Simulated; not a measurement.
What a trial cell of Zn3F2 relaxes into

All numbers below come from DFT PBE, scalar-relativistic, plane waves, PAW. Cutoff 420 eV, Γ-centred k mesh, Gaussian smearing, no spin polarisation in the final step.

The start puts Zn3F2 on the sites of a reported Mg3P2 cell (Pn-3m, No. 224), with F in place of P, Zn in place of Mg, at a guessed volume.

```
CELL_PARAMETERS angstrom
5.26046 0.00000 0.00000
0.00000 5.26046 0.00000
0.00000 0.00000 5.26046
ATOMIC_POSITIONS crystal
Zn 0.00000 0.50000 0.50000
Zn 0.00000 0.50000 0.00000
Zn 0.50000 0.00000 0.50000
Zn 0.00000 0.00000 0.50000
Zn 0.50000 0.00000 0.00000
Zn 0.50000 0.50000 0.00000
F 0.25000 0.25000 0.25000
F 0.25000 0.75000 0.75000
F 0.75000 0.75000 0.25000
F 0.75000 0.25000 0.75000
```

Cell and atoms relax at zero pressure; the relaxation can't lower the symmetry of the start. After a coarse first stage the cell is made exact in the group found at 0.06 Å.

The zero of energy is the elements' standard structures at the same level (F₂ as a molecule); no fitted shifts are applied.

Problem. Describe the relaxed structure.

Solution. It keeps Pn-3m (No. 224). Conventional cell: a = 5.627 Å. Zn is coordinated by 4 F at 2.44 Å and 4 Zn at 2.81 Å; F is coordinated by 6 Zn at 2.44 Å.

```cif
data_structure
_symmetry_space_group_name_H-M 'Pn-3m:1'
_symmetry_Int_Tables_number 224
_cell_length_a 5.6266
_cell_length_b 5.6266
_cell_length_c 5.6266
_cell_angle_alpha 90.000
_cell_angle_beta 90.000
_cell_angle_gamma 90.000
_cell_volume 178.13
loop_
_atom_site_label
_atom_site_type_symbol
_atom_site_symmetry_multiplicity
_atom_site_Wyckoff_symbol
_atom_site_fract_x
_atom_site_fract_y
_atom_site_fract_z
_atom_site_occupancy
Zn1 Zn 6 d 0.00000 0.50000 0.50000 1
F1 F 4 b 0.25000 0.25000 0.25000 1
```

Problem. What are its volume, energy, density and gap?

Solution. The volume per atom is 17.81 Å³, the density is 4.37 g/cm³ and the energy over the elements is -0.67 eV/atom. The gap on the 8×8×8 mesh is 0 eV (a metal).

The final run used a 8×8×8 mesh on its 10-atom cell and 0.10 eV smearing. For metals, differences of a few meV/atom aren't resolved. Symmetry constrained the relaxation, so the result can be a saddle point. The steps took of the order of 4 core-minutes in all.